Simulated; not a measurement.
An input:

```yaml
crystal:
  lattice:
    - [-1.4745670256, 1.4745670256, 1.4745670256]
    - [1.4745670256, -1.4745670256, 1.4745670256]
    - [1.4745670256, 1.4745670256, -1.4745670256]
  atoms:
    - { symbol: Co, position: [0.0, 0.0, 0.0], spin: 1.88 }
hamiltonian:
  xc: rpbe
  pseudopotentials:
    kind: paw
    paw:
      Co: "pseudopotentials/Co.paw"
basis:
  ecutwfc: 420
  fft_grid_basis: typed
kpoints:
  mp_grid: { grid: [17, 17, 17], shift: [0, 0, 0] }
magnetization:
  spin_polarized: true
scf:
  occupations: { method: fermi_dirac, width: 0.05 }
  lower_state_search: "off"
output:
  stress: true
```

and its output:

```
Engine: dft, aarch64-unknown-linux-gnu
Pseudopotentials: kind: paw
Pseudopotential: Co, paw, valence charge 17, recommended cutoff 420 eV (normal) 
Functional definition: RPBE
  parameter kappa = 0.804
  parameter beta = 0.06672455060314922
  exchange = rpbe_x(kappa = kappa, mu = beta*pi^2/3)
  correlation = pbe_c(beta = beta)
Crystal: 1 atoms, lattice volume = 12.825 Å³
Basis set: ecut = 420 eV, 249 PW (Γ)
Bands: 14, of which v1, the nominal top of the filled ones, is band 9 counted from 1 (8 counted from 0)
Symmetry: 48 space group operations
Space group: Im-3m (ITA 229), of the structure as read, at distance tolerance 2.3e-5 Å
Magnetic group: BNS 229.140 (UNI 1642), of the structure as read, at distance tolerance 2.3e-5 Å
k-points: 165 of 4913
Non-local potential: Co, projectors of the file, l = 0: 3, l = 1: 2, l = 2: 3, l = 3: 1
PAW form: soft (Blöchl's): semilocal exchange-correlation on the pseudo side does not see the compensation charge
PAW frozen core: Co, regenerated for the run's functional, and the local potential with it (the file was generated under x = pbe(κ = 0.804, μ = 0.2195149727645171), c = pbe(β = 0.06672455060314922))
PAW one-centre angular grid: Co, 590 points (default); XC on 64 Gauss nodes
Initial density: superposition of atomic densities (chi_scale 0.1, normalization cell)
Starting moments: Σ|m| = 1.88 μB on 1 of 1 site
Initial wavefunctions: pseudopotential atomic-orbital guess
Functional: x = rpbe, c = pbe(β = 0.06672455060314922)
iter 1 solved again at ethr=4.69e-5 eV; its pass at ethr=3.10e-3 eV (dr2=7.97e-3 eV) is discarded
SCF iter   1: F=—  HF=-5130.730903 eV  |F-HF|=—  |Δ(HF+E_count)|=         —  Δρ=4.28e-2 (↑3.15e-2 ↓4.28e-2)  dr2=7.99e-3  dr2_m=1.55e-1  M=1.794 μB ∫|m|=1.831 μB  β_m=1.00  ethr=4.69e-5  ⟨swp⟩=1.0  Hψ=30255  notcnv=0
SCF iter   2: F=—  HF=-5130.775074 eV  |F-HF|=—  |Δ(HF+E_count)|=   4.42e-2  Δρ=1.87e-2 (↑8.81e-3 ↓1.87e-2)  dr2=9.82e-3  dr2_m=1.45e-2  M=1.787 μB ∫|m|=1.917 μB  β_m=1.00  ethr=4.69e-5  ⟨swp⟩=3.0  Hψ=10067  notcnv=0
SCF iter   3: F=—  HF=-5130.810991 eV  |F-HF|=—  |Δ(HF+E_count)|=   3.59e-2  Δρ=1.10e-2 (↑7.18e-3 ↓1.10e-2)  dr2=5.99e-3  dr2_m=2.35e-3  M=1.791 μB ∫|m|=1.954 μB  β_m=1.00  ethr=4.69e-5  ⟨swp⟩=2.2  Hψ=8740  notcnv=0  defer=2
SCF iter   4: F=—  HF=-5130.842533 eV  |F-HF|=—  |Δ(HF+E_count)|=   3.15e-2  Δρ=5.22e-3 (↑5.22e-3 ↓2.21e-3)  dr2=2.79e-3  dr2_m=6.31e-4  M=1.797 μB ∫|m|=1.972 μB  β_m=1.00  ethr=3.53e-5  ⟨swp⟩=2.0  Hψ=8736  notcnv=0  defer=13
SCF iter   5: F=—  HF=-5130.864090 eV  |F-HF|=—  |Δ(HF+E_count)|=   2.16e-2  Δρ=3.53e-3 (↑3.53e-3 ↓2.22e-3)  dr2=2.92e-4  dr2_m=7.85e-4  M=1.810 μB ∫|m|=1.990 μB  β_m=1.00  ethr=1.64e-5  ⟨swp⟩=2.4  Hψ=6624  notcnv=0  defer=14
SCF iter   6: F=—  HF=-5130.875676 eV  |F-HF|=—  |Δ(HF+E_count)|=   1.16e-2  Δρ=2.84e-3 (↑1.41e-3 ↓2.84e-3)  dr2=2.70e-4  dr2_m=3.59e-4  M=1.820 μB ∫|m|=2.002 μB  β_m=1.00  ethr=1.72e-6  ⟨swp⟩=2.1  Hψ=7237  notcnv=0  defer=14
SCF iter   7: F=—  HF=-5130.883125 eV  |F-HF|=—  |Δ(HF+E_count)|=   7.45e-3  Δρ=2.33e-3 (↑5.82e-4 ↓2.33e-3)  dr2=3.04e-4  dr2_m=1.76e-4  M=1.826 μB ∫|m|=2.011 μB  β_m=1.00  ethr=1.59e-6  ⟨swp⟩=2.1  Hψ=6283  notcnv=0  defer=14
SCF iter   8: F=—  HF=-5130.887653 eV  |F-HF|=—  |Δ(HF+E_count)|=   4.53e-3  Δρ=1.48e-3 (↑3.76e-4 ↓1.48e-3)  dr2=8.94e-5  dr2_m=9.63e-5  M=1.831 μB ∫|m|=2.018 μB  β_m=0.30  ethr=1.59e-6  ⟨swp⟩=2.0  Hψ=6080  notcnv=0  defer=14
Mixer restart at iter 8: flushing history
spin-set hold released at iteration 8 (site moments contracting): the magnetisation degrees of freedom join the quasi-Newton model from the next iteration; the mixer history was flushed
SCF iter   9: F=—  HF=-5130.890635 eV  |F-HF|=—  |Δ(HF+E_count)|=   2.98e-3  Δρ=1.53e-3 (↑1.06e-3 ↓1.53e-3)  dr2=1.93e-5  dr2_m=1.86e-4  M=1.834 μB ∫|m|=2.022 μB  β_m=0.65  ethr=5.26e-7  ⟨swp⟩=2.1  Hψ=6691  notcnv=0  defer=14
SCF iter  10: F=—  HF=-5130.894429 eV  |F-HF|=—  |Δ(HF+E_count)|=   3.79e-3  Δρ=3.57e-3 (↑5.00e-4 ↓3.57e-3)  dr2=1.01e-3  dr2_m=3.48e-4  M=1.851 μB ∫|m|=2.043 μB  β_m=0.65  ethr=1.14e-7  ⟨swp⟩=2.9  Hψ=8696  notcnv=0  defer=14
SCF iter  11: F=—  HF=-5130.894334 eV  |F-HF|=—  |Δ(HF+E_count)|=   9.51e-5  Δρ=1.92e-3 (↑1.92e-3 ↓6.57e-4)  dr2=4.10e-4  dr2_m=6.23e-5  M=1.848 μB ∫|m|=2.041 μB  β_m=0.64  ethr=1.14e-7  ⟨swp⟩=2.9  Hψ=8982  notcnv=0  defer=14
SCF iter  12: F=—  HF=-5130.894297 eV  |F-HF|=—  |Δ(HF+E_count)|=   3.68e-5  Δρ=7.58e-4 (↑7.58e-4 ↓2.45e-4)  dr2=6.19e-5  dr2_m=1.03e-5  M=1.850 μB ∫|m|=2.044 μB  β_m=0.82  ethr=1.14e-7  ⟨swp⟩=2.0  Hψ=7501  notcnv=0  defer=14
SCF iter  13: F=—  HF=-5130.894292 eV  |F-HF|=—  |Δ(HF+E_count)|=   5.24e-6  Δρ=1.76e-4 (↑1.76e-4 ↓5.63e-5)  dr2=3.40e-6  dr2_m=5.34e-7  M=1.851 μB ∫|m|=2.045 μB  β_m=0.91  ethr=1.14e-7  ⟨swp⟩=2.2  Hψ=6611  notcnv=0  defer=14
iter 14 met the thresholds in force, and the SCF goes on: an eigenvalue changes by 1.03 meV, over its tolerance of 0.50 meV (output.eigenvalues, Limitations)
SCF iter  14: F=-5130.894291 eV  HF=-5130.894291 eV  |F-HF|=2.51e-8  |Δ(HF+E_count)|=   3.47e-7  Δρ=1.87e-5 (↑1.87e-5 ↓3.58e-6)  dr2=3.09e-8  dr2_m=8.32e-9  M=1.851 μB ∫|m|=2.045 μB  β_m=0.95  ethr=5.88e-10  ⟨swp⟩=3.1  Hψ=16558  notcnv=0
SCF iter  15: F=-5130.894291 eV  HF=-5130.894291 eV  |F-HF|=2.35e-10  |Δ(HF+E_count)|=   1.97e-9  Δρ=1.79e-6 (↑1.79e-6 ↓3.84e-7)  dr2=2.88e-10  dr2_m=6.95e-11  M=1.851 μB ∫|m|=2.045 μB  ethr=1.82e-10  ⟨swp⟩=1.9  Hψ=13414  notcnv=0
SCF 1 converged in 15 iterations: F = -5130.894291 eV  dr2 = 2.88e-10
SCF converged after 15 iterations
an eigenvalue changed by more than its tolerance at an iteration that met the thresholds in force, so the SCF went on 1 time: the last check found none over its tolerance
Magnetization: 1.8514 μB (9.4257 up, 7.5743 down)
Absolute magnetization: 2.0454 μB (∫|ρ↑−ρ↓|, with the PAW one-centre terms)
Spin contamination: 0.0424 ħ² per cell (⟨S²⟩ above its minimum at these occupations)
Per-site moments (μB) at R_I (Å): [(1.9414308538764227, 1.0535353155957785)]
Free energy (F): -5130.894291 eV
Harris-Foulkes:  -5130.894291 eV  (|F-HF|=2.35e-10)
Internal energy: -5130.880856 eV  (E = F + TS)
E sigma→0 (E₀):  -5130.887574 eV
Entropy (-TS):   -0.013435 eV (-13.435 meV/atom)
Fermi energy:    15.749324 eV
--- Per-component energies (eV) ---
  E_band       = -298.840507
  E_kinetic    = 448.439045
  E_local      = -3066.139110  (includes V_loc(G=0)·N_el)
  E_nonlocal   = 454.787392
  E_hartree    = 1277.315449
  E_xc         = -157.427804
  E_vxc        = -202.642117  (∫ρ·V_xc dr)
  E_paw        = -1520.164198  (= ΣΔE_a)
  E_vpaw       = -487.915501  (= ΣTr[D̂ρ^β])
  E_aug_tail   = 0.000107  (compensation charges beyond the density's cutoff)
  E_ewald      = -2567.645417
  E_core_change = -0.046320  (= ΣΔE_core)
  E_smearing   = -0.013435  (= −TS)
  E_closure    = -0.000000  (closes the sum)
  Σ components = -5130.894291   (vs F -5130.894291, Δ=0.00e0)
--- Stress (GPa, compression-positive) ---
      -16.138250       0.000000       0.000000
       -0.000000     -16.138250       0.000000
        0.000000      -0.000000     -16.138250
  P = ⅓ Tr σ = -16.1382 GPa (-161.382 kbar)
```

Run time: the RPBE equation of state behind this took 3.7 s on 2 threads (processor not recorded). The program was a development build.
